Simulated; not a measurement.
Theory: DFT PBE, scalar-relativistic, plane waves, PAW. Cutoff 420 eV, Γ-centred meshes of about 0.25 Å⁻¹ or finer for metals and 0.3 Å⁻¹ for insulators (2π included), Gaussian smearing. No spin polarisation.

Temperature and zero-point effects are left out.

Two relaxed structures of Hf2Pd2Se2Br2O3:

A.

```xyz
11
Lattice="3.7570 -3.9758 0.0000 3.7570 3.9758 0.0000 -0.7116 0.0000 8.6009" Properties=species:S:1:pos:R:3 pbc="T T T"
Hf    4.0542   -1.8848    5.8936
Hf    4.0542    1.8848    5.8936
Pd    1.0467    0.0000    1.4837
Pd    5.9433    0.0000    2.4196
Se    0.1777    0.0000    7.5731
Se    0.3606    0.0000    3.8301
Br    2.9305   -1.7203    1.6203
Br    2.9305    1.7203    1.6203
O     4.0521    0.0000    6.4474
O     2.1749    1.9800    5.2616
O     2.1749   -1.9800    5.2616
```

B.

```xyz
11
Lattice="5.7607 0.0000 0.0000 -0.5225 5.8472 0.0000 -1.4884 -0.8866 6.6504" Properties=species:S:1:pos:R:3 pbc="T T T"
Hf    3.5663    2.0054    2.3269
Hf    0.5360    2.1234    3.9504
Pd    3.9014    0.0251    5.6428
Pd    0.4486    4.9633    2.3857
Se    2.0505    1.5287    6.2324
Se    2.4083    4.1009    3.5262
Br    4.1660    5.6578    1.0212
Br   -0.4146    4.0351    5.7341
O     4.5029    1.1680    3.9254
O     1.7542    1.0716    2.7176
O    -0.4211    3.0842    2.4395
```

Question: Which is lower in energy, and by how much?

Answer: B is lower, by 63 meV/atom. A has space group Cm (No. 8), 23.4 Å³/atom and no gap on its mesh; B has space group P1 (No. 1), 20.4 Å³/atom and a gap of 0.17 eV. Counting Br, O or Se atoms around Hf and Pd (for each partner element, those within 1.25 times its shortest distance or 1.15 times the sum of covalent radii, where it is the nearest in units of that sum or under 1.3; a plus sign parts groups by distance over the sum of covalent radii; a slash parts the counts of unlike sites), A has Hf 5, Pd 3/4+2 and B has Hf 6, Pd 4/5. The denser one is the lower, and pressure would at first widen the difference. Both come from trial cells of a structure search, whose lowest cell (Cm, 30.0 Å³/atom) lies 146 meV/atom below the lower of the two.

These runs have no spin–orbit coupling, which can matter for Hf. Kohn–Sham gaps at this level usually fall short of measured ones. Trial moments fell under 0.15 μB along the way in Cm; another start might hold them. Small gaps are read on the mesh alone, and bands can cross between its points. Cells relaxed within their symmetry can be saddle points. Some types were kept out of the candidates beforehand, so the set may lack a known form.

Wall time of the runs with 11 atoms in the input, where recorded: PBE single point (2 runs), 73 to 74 s each on one thread; PBE cell relaxation (3 runs), 15 s to 18 min each on 1 to 16 threads. They ran on Intel Xeon 6975P-C (Granite Rapids). Launch command of the longest: `dft run input.yaml --threads 1 --pin off --max-ram 2816MiB --backend cpu --events-out ev --progress --plain --runs-dir out`. Each time covers all that its run computed. The hosts were shared, so the times are rough. The program was a development build.
